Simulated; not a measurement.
Put TbAs in P-6m2 (No. 187): Tb on 1a; As on 1f.

These are results of DFT PBE, scalar-relativistic, plane waves, PAW, and for the lanthanide a 4f-in-core norm-conserving potential, in the program, not measurements. Cutoff 690 eV, Γ-centred mesh, Gaussian smearing, no spin polarisation.

Energies over the elements count from the elements' standard structures at the same level, with no fitted energy shifts.

Task: Predict the relaxed structure.

Result:

Space group P-6m2 (No. 187). a = 4.028 Å, b = 4.028 Å, c = 3.673 Å, α = 90.00°, β = 90.00°, γ = 120.00°
| atom | site | symmetry | x | y | z |
| --- | --- | --- | --- | --- | --- |
| Tb | 1a | -6m2 | 0.0000 | 0.0000 | 0.0000 |
| As | 1f | -6m2 | 0.6667 | 0.3333 | 0.5000 |

It has the tungsten carbide type. Around Tb lie 6 As at 2.96 Å; As has 6 Tb at 2.96 Å. Another local minimum with the same sites may exist.

Task: Where does its energy lie, and is it a metal?

Result: The formation energy is −1.25 eV/atom and the gap on the 18×18×16 mesh of the 2-atom cell is 0 eV (the bands overlap slightly).

The last run used Gaussian smearing of 0.10 eV. The zero gap may come from the functional, which often closes small gaps, or the cell may be a true semimetal. The reference form of As is held partly by dispersion forces, which this level lacks. A structure relaxed within its symmetry needn't be a true minimum. Another cell of TbAs relaxed alike, in Fm-3m, lies 0.30 eV/atom lower, so this cell isn't the stable form at this level.

The lanthanide is trivalent by construction, without f bands, f moments or other valences. The reference runs of the other elements, and any phases without the lanthanide, used 420 eV, which shifts energies against them by under 10 meV/atom. The lanthanide's reference is the lowest of its hcp, dhcp and fcc cells.

Wall time of the runs with 2 atoms in the input, where recorded: PBE single point, 4 s; PBE cell relaxation (4 runs), 11 s to 4.3 min each. They ran on one thread of Arm Neoverse V2. Launch command: `dft run input.yaml --threads 1 --pin off --max-ram 2560MiB --backend cpu --events-out ev --progress --plain --runs-dir out`. The times give a sense of scale, and aren't a controlled comparison. The hosts were shared, and the program was a development build.
